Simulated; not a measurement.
Single sheet of Ti$_{2}$C (a trial structure of the M2X type):

```
Ti C
1.0
     3.00645    0.00000    0.00000
    -1.50323    2.60366    0.00000
     0.00000    0.00000   30.00000
Ti C
2 1
Direct
  0.33333 0.66667 0.53859
  0.66667 0.33333 0.46141
  0.00000 0.00000 0.50000
```

Method: DFT PBE+D3(BJ), scalar-relativistic, plane waves, PAW. Settings: cutoff 420 eV, Γ-centred mesh 18×18×1 on the computed 6-atom cell, Gaussian smearing of 0.10 eV; no spin polarisation. No periodic images along c.

Two copies are stacked at this cell; shifts count in fractions of a and b, turns are about the origin, and heights relax. Binding counts from two free sheets, negative where bound; one atom of each layer keeps its place in the plane.

Q: Order the stackings from most to least strongly bound.
A. Upper layer shifted by (0, 0)
B. Upper layer shifted by (0.333, 0.667)
C. Upper layer turned by 180 degrees and shifted by (0, 0)
D. Upper layer turned by 180 degrees and shifted by (0.5, 0)
E. Upper layer shifted by (0.5, 0)
F. Upper layer shifted by (0.667, 0.333)
G. Upper layer turned by 180 degrees and shifted by (0.333, 0.667)
H. Upper layer turned by 180 degrees and shifted by (0.667, 0.333)

A: B (-318.6 meV/Å²), H (-306.8 meV/Å²), G (-306.8 meV/Å²), D (-299.8 meV/Å²), A (-295.9 meV/Å²), E (-289.8 meV/Å²), C (-270.8 meV/Å²), F (-269.9 meV/Å²).

Wall times, where recorded: PBE+D3(BJ) cell relaxation (3 atoms), 45 s on one thread of AMD EPYC 7R43 (Zen 3); PBE+D3(BJ) relaxation (8 runs, 6 atoms), 4.2 to 11 min each on one thread of Intel Xeon Platinum 8259CL (Skylake/Cascade Lake). This isn't a like-for-like benchmark. The hosts were shared with other jobs. The program was a development build.
